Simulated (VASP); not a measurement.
# InP (F-43m) in VASP: settings compared

The runs below take InP through single point, with r2SCAN+D4, r2SCAN.

Program: VASP 6.6.1. These are calculated values, not measurements. Logs are shortened: lines on timing, memory, paths and dates and some standing lists are left out, and cuts for length are marked.

**Experimental background.**

A printed reference work, data compilation reports, for a bulk crystal of InP at 1.6 K: band gap 1.4236 eV (direct).

How close the calculation comes is told below.

## (1) The cell of the first run

The structure is cubic, space group F-43m (No. 216). Conventional cell: a = 5.900 Å, b = 5.900 Å, c = 5.900 Å, α = 90.00°, β = 90.00°, γ = 90.00°. In (site symmetry -43m) has 4 P at 2.55 Å within 3.4 Å. P (site symmetry -43m) has 4 In at 2.55 Å within 3.4 Å.

## (2) Single point, r2SCAN+D4

Input file POSCAR:

```
InP
1.0
    0.0000000000      2.9499078504      2.9499078504
    2.9499078504      0.0000000000      2.9499078504
    2.9499078504      2.9499078504      0.0000000000
In P
1 1
Direct
    0.0000000000      0.0000000000      0.0000000000
    0.7500000000      0.7500000000      0.7500000000
```

Input file INCAR.step1:

```
SYSTEM = InP
PREC = Accurate ; ENCUT = 520
ISMEAR = -1 ; SIGMA = 0.05
LREAL = .FALSE. ; LASPH = .TRUE.
NELM = 100 ; NBANDS = 16
GGA = PE ; ALGO = Normal
EDIFF = 1E-4 ; LWAVE = .TRUE.
LCHARG = .FALSE.
```

Input file INCAR.step2:

```
SYSTEM = InP
PREC = Accurate ; ENCUT = 520
EDIFF = 1E-6 ; ISMEAR = -1
SIGMA = 0.05 ; LREAL = .FALSE.
LASPH = .TRUE. ; NELM = 100
ALGO = Normal ; ISIF = 2
LWAVE = .FALSE. ; LCHARG = .TRUE.
METAGGA = R2SCAN ; LMIXTAU = .TRUE.
IVDW = 13 ; VDW_S6 = 1.0
VDW_S8 = 0.6018749 ; VDW_A1 = 0.51559235
VDW_A2 = 5.77342911 ; LELF = .TRUE.
LVHAR = .TRUE. ; NBANDS = 16
ISTART = 1
```

Input file KPOINTS:

```
Automatic mesh
0
G
  8 8 8
  0 0 0
```

Potentials or basis: VASP PAW PBE potentials, release 64 (In_d, P).

Launch:

```sh
> cat potpaw_PBE.64/In_d/POTCAR potpaw_PBE.64/P/POTCAR > POTCAR
> cp INCAR.step1 INCAR
> mpirun -np 1 vasp_std > vasp.out
> cp INCAR.step2 INCAR
> mpirun -np 1 vasp_std > vasp.out
```

OUTCAR:

```text
SYSTEM = InP
   PREC = Accurate
   ENCUT = 520
   EDIFF = 1E-6
   ISMEAR = -1
   LREAL = .FALSE.
   LASPH = .TRUE.
   NELM = 100
   ISIF = 2
   METAGGA = R2SCAN
   IVDW = 13
   ISTART = 1

 ion  position               nearest neighbor table
   1  0.000  0.000  0.000-   2 2.55   2 2.55   2 2.55   2 2.55
   2  0.750  0.750  0.750-   1 2.55   1 2.55   1 2.55   1 2.55

  LATTYP: Found a face centered cubic cell.
 ALAT       =     5.8998157008

  Lattice vectors:

 A1 = (   0.0000000000,   2.9499078504,   2.9499078504)
 A2 = (   2.9499078504,   0.0000000000,   2.9499078504)
 A3 = (   2.9499078504,   2.9499078504,   0.0000000000)

Analysis of symmetry for initial positions (statically):
=====================================================================
 Subroutine PRICEL returns:
 Original cell was already a primitive cell.

 Routine SETGRP: Setting up the symmetry group for a
 face centered cubic supercell.

 Subroutine GETGRP returns: Found 24 space group operations
 (whereof 24 operations were pure point group operations)
 out of a pool of 48 trial point group operations.

The static configuration has the point symmetry T_d .

Analysis of symmetry for dynamics (positions and initial velocities):
=====================================================================
 Subroutine PRICEL returns:
 Original cell was already a primitive cell.

 Routine SETGRP: Setting up the symmetry group for a
 face centered cubic supercell.

 Subroutine GETGRP returns: Found 24 space group operations
 (whereof 24 operations were pure point group operations)
 out of a pool of 48 trial point group operations.

The dynamic configuration has the point symmetry T_d .

 Subroutine INISYM returns: Found 24 space group operations
 (whereof 24 operations are pure point group operations),
 and found     1 'primitive' translations

----------------------------------------------------------------------------------------

                                     Primitive cell

  volume of cell :      51.3399

  direct lattice vectors                    reciprocal lattice vectors
     0.000000000  2.949907850  2.949907850    -0.169496820  0.169496820  0.169496820
     2.949907850  0.000000000  2.949907850     0.169496820 -0.169496820  0.169496820
     2.949907850  2.949907850  0.000000000     0.169496820  0.169496820 -0.169496820

  length of vectors
     4.171799690  4.171799690  4.171799690     0.293577104  0.293577104  0.293577104

  position of ions in fractional coordinates (direct lattice)
     0.000000000  0.000000000  0.000000000
     0.750000000  0.750000000  0.750000000

  ion indices of the primitive-cell ions
   primitive index   ion index
                 1           1
                 2           2

----------------------------------------------------------------------------------------

 KPOINTS: Automatic mesh

Automatic generation of k-mesh.
 Grid dimensions read from file:
 generate k-points for:    8    8    8

 Generating k-lattice:

  Cartesian coordinates                     Fractional coordinates (reciprocal lattice)
    -0.021187103  0.021187103  0.021187103     0.125000000  0.000000000  0.000000000
     0.021187103 -0.021187103  0.021187103     0.000000000  0.125000000  0.000000000
     0.021187103  0.021187103 -0.021187103     0.000000000  0.000000000  0.125000000

  Length of vectors
     0.036697138  0.036697138  0.036697138

  Shift w.r.t. Gamma in fractional coordinates (k-lattice)
     0.000000000  0.000000000  0.000000000

 Subroutine IBZKPT returns following result:
 ===========================================

 Found     29 irreducible k-points:

 Following reciprocal coordinates:
            Coordinates               Weight
  0.000000  0.000000  0.000000      1.000000
  0.125000  0.000000  0.000000      8.000000
  0.250000  0.000000  0.000000      8.000000
  0.375000  0.000000  0.000000      8.000000
  0.500000  0.000000  0.000000      4.000000
  0.125000  0.125000  0.000000      6.000000
[... 16 lines left out ...]
  0.500000  0.250000  0.125000     48.000000
 -0.375000  0.250000  0.125000     24.000000
 [... further k-points ...]
   k-points           NKPTS =     29   k-points in BZ     NKDIM =     29   number of bands    NBANDS=     16
   number of dos      NEDOS =    301   number of ions     NIONS =      2
   total plane-waves  NPLWV =  32768
   dimension x,y,z NGX =    32 NGY =   32 NGZ =   32
   dimension x,y,z NGXF=    64 NGYF=   64 NGZF=   64
   ions per type =               1   1
   NGX,Y,Z   is equivalent  to a cutoff of  12.75, 12.75, 12.75 a.u.
   NGXF,Y,Z  is equivalent  to a cutoff of  25.50, 25.50, 25.50 a.u.
 SYSTEM =  InP
   PREC   = accura    normal or accurate (medium, high low for compatibility)
   ISTART =      1    job   : 0-new  1-cont  2-samecut
   ICHARG =      0    charge: 1-file 2-atom 10-const
   ISPIN  =      1    spin polarized calculation?
   LNONCOLLINEAR =      F non collinear calculations
   LSORBIT =      F    spin-orbit coupling
   LASPH  =      T    aspherical Exc in radial PAW
   ENCUT  =  520.0 eV  38.22 Ry    6.18 a.u.   7.76  7.76  7.76*2*pi/ulx,y,z
   NELM   =    100;   NELMIN=  2; NELMDL=  0     # of ELM steps
   EDIFF  = 0.1E-05   stopping-criterion for ELM
   LREAL  =      F    real-space projection
   EDIFFG = 0.1E-04   stopping-criterion for IOM
   NSW    =      0    number of steps for IOM
   IBRION =     -1    ionic relax: 0-MD 1-quasi-New 2-CG
   NFREE  =      0    steps in history (QN), initial steepest desc. (CG)
   ISIF   =      2    stress and relaxation
   ISYM   =      2    0-nonsym 1-usesym 2-fastsym
   POTIM  = 0.5000    time-step for ionic-motion
   TEBEG  =    0.0;   TEEND  =   0.0 temperature during run
   PSTRESS=    0.0 pullay stress
   NELECT =      18.0000    total number of electrons
   NUPDOWN=      -1.0000    fix difference up-down
   EMIN   =  10.00;   EMAX   =-10.00  energy-range for DOS
   EFERMI =   0.00;   METHOD = LEGACY
   ISMEAR =    -1;   SIGMA  =   0.05  broadening in eV -4-tet -1-fermi 0-gaus
   EFERMI_NEDOS =   21; number of points for ismear=-14 and -15
   IALGO  =     38    algorithm
   IMIX   =      4    mixing-type and parameters
     AMIX     =   0.40;   BMIX     =  1.00
     AMIX_MAG =   1.60;   BMIX_MAG =  1.00
  volume/ion in A,a.u.               =      25.67       173.23
  Fermi-wavevector in a.u.,A,eV,Ry     =   1.154376  2.181454 18.130899  1.332584
  Thomas-Fermi vector in A             =   2.291013
   LORBIT       =      0    0 simple, 1 ext, 2 COOP (PROOUT), +10 PAW based schemes
   METAGGA = R2SCAN    functional components
   LHFCALC =     F    Hartree Fock is set to
   AEXX    =    0.0000 exact exchange contribution
   IVDW    =    13    specifies the selected vdW correction
   LEPSILON=     F    determine dielectric tensor
   LRPA    =     F    only Hartree local field effects (RPA)
 non-spin polarized calculation
  energy-cutoff  :      520.00
  volume of cell :       51.34
 maximum number of plane-waves:      1411
   NGX = 15   NGY = 15   NGZ = 15

 number of electron      18.0000009 magnetization

 Free energy of the ion-electron system (eV)
  ---------------------------------------------------
  ext. energy  EPLUGINS =         0.00000000
  ---------------------------------------------------
  free energy    TOTEN  =       -32.29729368 eV

  energy without entropy =      -32.29729345  energy(sigma->0) =      -32.29729356

 E-fermi :   5.3541     XC(G=0):  -9.7889

 val. band max:        4.7962306359   @ k =   0.0000   0.0000   0.0000
 cond. band min:       5.8494356539   @ k =   0.0000   0.0000   0.0000
 fundamental gap:      1.0532050180
 Fermi energy:         5.3541327354

 k-point     1 :       0.0000    0.0000    0.0000
  band No.  band energies     occupation
      1      -9.8223      2.00000
      2      -9.8223      2.00000
      3      -9.8223      2.00000
      4      -9.6537      2.00000
      5      -9.6537      2.00000
      6      -7.0659      2.00000
[... 8 lines left out ...]
     15      14.6869      0.00000
     16      14.6869      0.00000

 k-point     2 :       0.1250    0.0000    0.0000
  band No.  band energies     occupation
      1      -9.8423      2.00000
      2      -9.8147      2.00000
      3      -9.8147      2.00000
      4      -9.6535      2.00000
      5      -9.6535      2.00000
      6      -6.8833      2.00000
[... 8 lines left out ...]
     15      14.0430      0.00000
     16      14.6158      0.00000

 k-point     3 :       0.2500    0.0000    0.0000
  band No.  band energies     occupation
      1      -9.8878      2.00000
      2      -9.7983      2.00000
      3      -9.7983      2.00000
      4      -9.6511      2.00000
      5      -9.6511      2.00000
      6      -6.3757      2.00000
[... 8 lines left out ...]
     15      13.8239      0.00000
     16      14.3930      0.00000

 k-point     4 :       0.3750    0.0000    0.0000
  band No.  band energies     occupation
      1      -9.9301      2.00000
      2      -9.7853      2.00000
      3      -9.7853      2.00000
      4      -9.6450      2.00000
      5      -9.6450      2.00000
      6      -5.7037      2.00000
[... 8 lines left out ...]
     15      14.8031      0.00000
     16      14.8031      0.00000

 k-point     5 :       0.5000    0.0000    0.0000
  band No.  band energies     occupation
      1      -9.9468      2.00000
      2      -9.7810      2.00000
      3      -9.7810      2.00000
      4      -9.6413      2.00000
      5      -9.6413      2.00000
      6      -5.3267      2.00000
[... 8 lines left out ...]
     15      15.9835      0.00000
     16      15.9835      0.00000

 k-point     6 :       0.1250    0.1250    0.0000
  band No.  band energies     occupation
      1      -9.8567      2.00000
      2      -9.8074      2.00000
      3      -9.8074      2.00000
      4      -9.6595      2.00000
      5      -9.6485      2.00000
      6      -6.8230      2.00000
[... 8 lines left out ...]
     15      14.8388      0.00000
     16      15.0361      0.00000

 k-point     7 :       0.2500    0.1250    0.0000
  band No.  band energies     occupation
      1      -9.8937      2.00000
      2      -9.7934      2.00000
      3      -9.7902      2.00000
      4      -9.6635      2.00000
      5      -9.6435      2.00000
      6      -6.4235      2.00000
[... 8 lines left out ...]
     15      14.7302      0.00000
     16      15.6951      0.00000

 k-point     8 :       0.3750    0.1250    0.0000
  band No.  band energies     occupation
      1      -9.9310      2.00000
      2      -9.7820      2.00000
      3      -9.7756      2.00000
      4      -9.6604      2.00000
      5      -9.6388      2.00000
      6      -5.7915      2.00000
[... 8 lines left out ...]
     15      15.3001      0.00000
     16      15.3771      0.00000

 k-point     9 :       0.5000    0.1250    0.0000
  band No.  band energies     occupation
      1      -9.9514      2.00000
      2      -9.7767      2.00000
      3      -9.7706      2.00000
      4      -9.6513      2.00000
      5      -9.6392      2.00000
      6      -5.2584      2.00000
[... 8 lines left out ...]
     15      15.9897      0.00000
     16      16.0100      0.00000
[... 172 lines left out ...]
 k-point    19 :       0.5000    0.3750    0.0000
  band No.  band energies     occupation
      1     -10.0015      2.00000
      2      -9.7302      2.00000
      3      -9.7246      2.00000
      4      -9.6939      2.00000
      5      -9.6234      2.00000
      6      -4.8058      2.00000
[... 8 lines left out ...]
     15      16.2407      0.00000
     16      17.3658      0.00000

 k-point    20 :      -0.3750    0.3750    0.0000
  band No.  band energies     occupation
      1      -9.9881      2.00000
      2      -9.7456      2.00000
      3      -9.7313      2.00000
      4      -9.6800      2.00000
      5      -9.6330      2.00000
      6      -4.6847      2.00000
[... 8 lines left out ...]
     15      15.1811      0.00000
     16      18.3210      0.00000

 k-point    21 :       0.5000    0.5000    0.0000
  band No.  band energies     occupation
      1     -10.0151      2.00000
      2      -9.7165      2.00000
      3      -9.7165      2.00000
      4      -9.7030      2.00000
      5      -9.6184      2.00000
      6      -4.6712      2.00000
[... 8 lines left out ...]
     15      16.1169      0.00000
     16      17.1618      0.00000

 k-point    22 :       0.3750    0.2500    0.1250
  band No.  band energies     occupation
      1      -9.9279      2.00000
      2      -9.7785      2.00000
      3      -9.7722      2.00000
      4      -9.6683      2.00000
      5      -9.6386      2.00000
      6      -5.9557      2.00000
[... 8 lines left out ...]
     15      15.4983      0.00000
     16      16.9766      0.00000

 k-point    23 :       0.5000    0.2500    0.1250
  band No.  band energies     occupation
      1      -9.9535      2.00000
      2      -9.7717      2.00000
      3      -9.7572      2.00000
      4      -9.6648      2.00000
      5      -9.6385      2.00000
      6      -5.3433      2.00000
[... 8 lines left out ...]
     15      16.1813      0.00000
     16      16.7475      0.00000

 k-point    24 :      -0.3750    0.2500    0.1250
  band No.  band energies     occupation
      1      -9.9629      2.00000
      2      -9.7704      2.00000
      3      -9.7518      2.00000
      4      -9.6593      2.00000
      5      -9.6410      2.00000
      6      -5.0077      2.00000
[... 8 lines left out ...]
     15      16.0319      0.00000
     16      16.6926      0.00000

 [... further k-points ...]

------------------------ aborting loop because EDIFF is reached ----------------------------------------

  DFT-D4 for vdW energy calculation

  Edisp (eV):   -0.23406

  FORCE on cell =-STRESS in cart. coord.  units (eV):
  Direction    XX          YY          ZZ          XY          YZ          ZX
  --------------------------------------------------------------------------------------
  -------------------------------------------------------------------------------------
  Total      -0.16992    -0.16992    -0.16992    -0.00000     0.00000     0.00000
  in kB      -5.30261    -5.30261    -5.30261    -0.00000     0.00000     0.00000
  external pressure =       -5.30 kB  Pullay stress =        0.00 kB

 VOLUME and BASIS-vectors are now :
 -----------------------------------------------------------------------------
  energy-cutoff  :      520.00
  volume of cell :       51.34
      direct lattice vectors                 reciprocal lattice vectors
     0.000000000  2.949907850  2.949907850    -0.169496820  0.169496820  0.169496820
     2.949907850  0.000000000  2.949907850     0.169496820 -0.169496820  0.169496820
     2.949907850  2.949907850  0.000000000     0.169496820  0.169496820 -0.169496820

 POSITION                                       TOTAL-FORCE (eV/Angst)
 -----------------------------------------------------------------------------------
      0.00000      0.00000      0.00000        -0.000000     -0.000000     -0.000000
      4.42486      4.42486      4.42486         0.000000      0.000000      0.000000
 -----------------------------------------------------------------------------------
    total drift:                                0.000002      0.000002      0.000002

  FREE ENERGIE OF THE ION-ELECTRON SYSTEM (eV)
  ---------------------------------------------------
  free  energy   TOTEN  =       -32.5313550886 eV

  energy  without entropy=      -32.5313548584  energy(sigma->0) =      -32.53135497
```

Run time: 29 s. Hardware: 1 thread of Intel Xeon 6975P-C (Granite Rapids), shared host; peak memory 0.19 GiB.

Results:

```yaml
Free_energy: -32.5314 eV
Pressure: -0.5 GPa
Band_gap_on_the_k_mesh: 1.05 eV
Dispersion_energy_per_atom: -0.117 eV
```

Levels at points of the mesh, in eV from the valence-band top:
| k point | band 5 | band 6 | band 7 | band 8 | band 9 | band 10 | band 11 | band 12 | band 13 | band 14 |
| --- | --- | --- | --- | --- | --- | --- | --- | --- | --- | --- |
| (0.00, 0.00, 0.00) | -14.45 | -11.86 | 0.00 | 0.00 | 0.00 | 1.05 | 4.44 | 4.44 | 4.44 | 9.02 |
| (0.50, 0.00, 0.00) | -14.44 | -10.12 | -5.77 | -0.98 | -0.98 | 1.81 | 5.16 | 5.16 | 7.51 | 9.99 |
| (0.50, 0.50, 0.00) | -14.41 | -9.47 | -5.79 | -2.34 | -2.34 | 2.04 | 2.55 | 9.75 | 10.18 | 10.18 |

Caveat: the PAW data sets were made with another functional, which shifts forces and pressure a little; spin-orbit coupling is left out, which moves the levels of the heavy elements.

## (3) Single point, r2SCAN

This run uses another cell than the first one, of 25.77 Å³/atom.

Input file POSCAR:

```
InP
1.0
    0.0000000000      2.9535690831      2.9535690831
    2.9535690831      0.0000000000      2.9535690831
    2.9535690831      2.9535690831      0.0000000000
In P
1 1
Direct
    0.0000000000      0.0000000000      0.0000000000
    0.7500000000      0.7500000000      0.7500000000
```

Input file INCAR.step1:

```
PREC = Accurate
ENCUT = 520
ISMEAR = -1
SIGMA = 0.05
LREAL = False
LASPH = True
NELM = 100
NBANDS = 16
GGA = PE
ALGO = Normal
EDIFF = 1E-4
LWAVE = True
LCHARG = False
```

Input file INCAR.step2:

```
PREC = Accurate
ENCUT = 520
EDIFF = 1E-6
ISMEAR = -1
SIGMA = 0.05
LREAL = False
LASPH = True
NELM = 100
ALGO = Normal
ISIF = 2
LWAVE = False
LCHARG = False
METAGGA = R2SCAN
LMIXTAU = True
NBANDS = 16
ISTART = 1
```

Input file KPOINTS:

```
Automatic mesh
0
Gamma
  8 8 8
```

Potentials or basis: VASP PAW PBE potentials, release 64 (In_d, P).

Launch:

```sh
> cat potpaw_PBE.64/In_d/POTCAR potpaw_PBE.64/P/POTCAR > POTCAR
> cp INCAR.step1 INCAR
> mpirun -np 1 vasp_std > vasp.out
> cp INCAR.step2 INCAR
> mpirun -np 1 vasp_std > vasp.out
```

Run time: 29 s. Hardware: 1 thread of Intel Xeon 6975P-C (Granite Rapids), shared host; peak memory 0.19 GiB.

The run converged. Its results:

```
Free energy            : -32.2974 eV
Pressure               : -0.1 GPa
Band gap on the k mesh : 1.03 eV
```

Levels at points of the mesh, in eV from the valence-band top:
```tsv
k point	band 5	band 6	band 7	band 8	band 9	band 10	band 11	band 12	band 13	band 14
(0.00, 0.00, 0.00)	-14.45	-11.84	0.00	0.00	0.00	1.03	4.44	4.44	4.44	9.00
(0.50, 0.00, 0.00)	-14.43	-10.11	-5.75	-0.97	-0.97	1.80	5.16	5.16	7.50	9.97
(0.50, 0.50, 0.00)	-14.41	-9.46	-5.77	-2.33	-2.33	2.04	2.55	9.73	10.15	10.15
```

Caveat: the PAW data sets were made with another functional, which shifts forces and pressure a little; spin-orbit coupling is left out, which moves the levels of the heavy elements.

## (4) How close it comes

Step 2. A measured gap of InP is 1.4236 eV (direct; 1.6 K; a printed reference work, data compilation); the calculated 1.05 eV misses it by -0.37 eV. Spin-orbit coupling on In is left out. The value is that of r2SCAN+D4, without temperature or zero-point motion.

Step 3. A measured gap of InP is 1.4236 eV (direct; 1.6 K; a printed reference work, data compilation); the calculated 1.03 eV misses it by -0.39 eV. Spin-orbit coupling on In is left out. The value is that of r2SCAN, without temperature or zero-point motion.
